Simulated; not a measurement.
Trial structure of Al3As, not yet relaxed:

```
Al As
1.0
     4.14290    0.00000    0.00000
     0.00000    4.14290    0.00000
     0.00000    0.00000    4.14290
Al As
3 1
Direct
  0.50000 0.50000 0.00000
  0.50000 0.00000 0.50000
  0.00000 0.50000 0.50000
  0.00000 0.00000 0.00000
```

Method: DFT PBE, scalar-relativistic, plane waves, PAW. Plane waves to 420 eV, a k mesh through Γ of 4×4×4 on the computed 4-atom cell and Gaussian smearing (0.10 eV); no spin polarisation.

The zero of energy is the elements' standard structures at the same level; no fitted shifts are applied.

**Question.** How far from equilibrium is it?

**Answer.** The pressure is -2.0 GPa (it wants to contract), the largest force is 0.00 eV/Å (symmetry fixes the atoms), and the energy is +0.07 eV/atom against the elements. The shortest distance is 2.93 Å.

**Question.** How much does it gain on relaxing, and where does it end?

**Answer.** Relaxing gains under 0.1 eV/atom (the start's value is from the coarse mesh, so the gain is rough) in 4 ionic steps and ends at +0.11 eV/atom on the finer mesh. The symmetry stays Pm-3m (No. 221). The end has the Cu3Au (L1_2) type. The volume per atom shrinks by 1.1 %, from 17.8 to 17.6 Å³. The shortest distance goes from 2.93 Å (Al–As and Al–Al) to 2.92 Å (Al–As and Al–Al). Conventional cell: a = 4.128 Å. Around Al lie 4 As at 2.92 Å and 8 Al at 2.92 Å; around As lie 12 Al at 2.92 Å.

The last run used a 12×12×12 mesh for its 4-atom cell and Gaussian smearing of 0.10 eV. The reference form of As is held partly by dispersion forces, which this level lacks. The relaxation can't lower the symmetry of the start. Symmetry constrained the relaxation, so the result can be a saddle point. Another cell of Al3As relaxed alike, in Pmmn, lies 21 meV/atom lower, so this cell isn't the stable form at this level.

Wall time of the runs, where recorded: PBE single point (4 atoms), 0.84 s; PBE cell relaxation (2 runs, 4 to 8 atoms), 20 s to 5.5 min each. They ran on one thread of Arm Neoverse V2. Launch command: `dft run input.yaml --threads 1 --pin off --max-ram 2560MiB --backend cpu --events-out ev --progress --plain --runs-dir out`. The times give a sense of scale, and aren't a controlled comparison. The hosts were shared with other jobs. The program was a development build.
